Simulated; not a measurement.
# An added Zn started as a split pair with a Ga atom in spinel ZnGa2O4, 57 atoms, charge 0 (first site at 0.500, 0.500, 0.500 in fractions of the cell)

All numbers come from an electronic-structure code (PAW, plane waves, no spin–orbit coupling) at the single k point (¼, ¼, ¼) without its symmetry partners. The atoms were relaxed with PBEsol in a fixed cell; other functionals are single points on those atoms unless said otherwise. The valence top and gap of the host come from its small cell on a dense mesh, with the band extrema sought between the mesh points, lined up by the mean potential, PBEsol gap 2.50 eV, r²SCAN gap 3.20 eV.

Cell: a = 8.340 Å, b = 8.340 Å, c = 8.340 Å, α = 90.00°, β = 90.00°, γ = 90.00°.

Nearest atoms after relaxation, from the placed atom (for vacancies from the middle of the vacant sites): O at 1.91 Å, O at 1.96 Å, O at 1.96 Å, O at 2.17 Å, O at 2.17 Å, Ga at 2.50 Å, O at 2.64 Å, Ga at 2.64 Å.

Chemical potentials μ are those of reference phases of the elements at zero temperature by the same functional (the usual solids, diamond for C, grey Sn, and the molecules H2, N2, O2, F2, Cl2, Br2 and S8).

```
functional  E(defect) − E(host) − Σ nμ + q·E_VBM (eV)  monopole (eV)  alignment (eV)  formation energy at E_F = VBM (eV)  moment (μB)            wall time, shared host
    PBEsol                                       5.53           0.00            0.00                                5.53  0 (no spin)  26 s on NVIDIA H100 (relaxation)
```

(1) Estimate the formation energy and moment that r²SCAN gives on these atoms.

r²SCAN one-electron levels near the gap (the ten most localised at most), from the host's valence top:

| level (eV) | spin | filling | atoms sharing it | element of the atom with most weight |
| --- | --- | --- | --- | --- |
| 0.01 | both | 2.00 | 29.7 | spread |
| 0.02 | both | 2.00 | 28.3 | spread |
| 0.17 | both | 2.00 | 30.6 | spread |
| 0.17 | both | 2.00 | 34.0 | spread |
| 0.26 | both | 2.00 | 29.8 | spread |
| 0.30 | both | 2.00 | 31.7 | spread |
| 0.35 | both | 2.00 | 29.6 | spread |
| 0.45 | both | 2.00 | 21.6 | spread |
| 0.71 | both | 2.00 | 9.4 | O |
| 3.14 | both | 2.00 | 8.6 | Ga |

All elements are taken at their own reference at once; growth conditions shift these energies, within the limits that competing phases set.

One k point and a cell of this size can leave errors of several tenths of an eV in such numbers.

Results:

(1) 5.88 eV at E_F = VBM, moment 0 (no spin).
